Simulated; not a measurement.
**rocksalt-structured ThS**

Method: r²SCAN, scalar-relativistic; no spin polarisation; PAW, 500 eV, 10×10×10 k-mesh, Gaussian smearing of 0.05 eV; PAW files: the program's generated set soft_2.

```yaml
crystal:
  lattice:
    - [0.00000, 2.86079, 2.86079]
    - [2.86079, 0.00000, 2.86079]
    - [2.86079, 2.86079, 0.00000]
  atoms:
    - { symbol: Th, position: [0.50000, 0.50000, 0.50000] }
    - { symbol: S, position: [0.00000, 0.00000, 0.00000] }
```

The start was a prototype's sites filled with these elements; the Crystallography Open Database holds the compound in this structure.

Task: Which orbitals carry the states at the Fermi level, and how many states are there?

Result: Within 0.1 eV of it: Th 6d 57 %, Th 5f 39 % (shares among the projected shells). The density of states at the Fermi level is about 1.2 states/eV per cell, averaged over 0.3 eV.

Density of states (tetrahedra, averaged over 0.4 eV; states/eV per cell of 2 atoms; energy in eV from the Fermi level; projections on Löwdin-orthogonalised atomic orbitals, summed over sites):

```tsv
E	total	Th 5f	Th 6d	S 3p	Th 7s	Th 6p
-5.65	2.5	0.1	0.6	1.7	0.0	0.1
-5.25	2.5	0.1	0.5	1.7	0.0	0.1
-4.85	3.8	0.2	0.6	2.7	0.0	0.2
-4.45	1.2	0.1	0.1	0.9	0.0	0.1
-4.05	0.0	0.0	0.0	0.0	0.0	0.0
-3.65	0.0	0.0	0.0	0.0	0.0	0.0
-3.25	0.0	0.0	0.0	0.0	0.0	0.0
-2.85	0.1	0.0	0.1	0.0	0.0	0.0
-2.45	0.3	0.0	0.2	0.0	0.0	0.0
-2.05	0.4	0.0	0.4	0.0	0.0	0.0
-1.65	0.6	0.1	0.5	0.0	0.0	0.0
-1.25	0.8	0.2	0.6	0.0	0.0	0.0
-0.85	1.1	0.3	0.7	0.1	0.0	0.0
-0.45	1.0	0.3	0.6	0.0	0.0	0.0
-0.05	1.1	0.4	0.6	0.0	0.0	0.0
0.35	1.4	0.6	0.6	0.0	0.0	0.0
0.75	2.2	1.2	0.8	0.0	0.0	0.0
1.15	4.3	3.0	1.0	0.0	0.1	0.0
1.55	5.5	4.4	0.8	0.1	0.1	0.0
1.95	7.1	6.3	0.4	0.1	0.1	0.0
2.35	7.5	6.8	0.5	0.0	0.1	0.0
2.75	2.9	2.5	0.3	0.0	0.0	0.0
3.15	5.7	3.4	1.7	0.4	0.1	0.0
3.55	4.5	2.0	1.8	0.4	0.1	0.0
```

A formal count (Th⁴⁺, S²⁻) leaves 2 electrons a formula unit beyond the anions' closed shells. They go into the bands above the anion p states, which fits the metal found.

These numbers lack spin–orbit coupling.

A run of the r2SCAN single point behind this (2 atoms in its input) took 11 s of wall time on 2 threads (processor not recorded). Launch command: `dft run input.yaml --threads 2 --pin off --max-ram 2662MiB --backend cpu --events-out ev --progress --plain --runs-dir out`. The program was a development build.
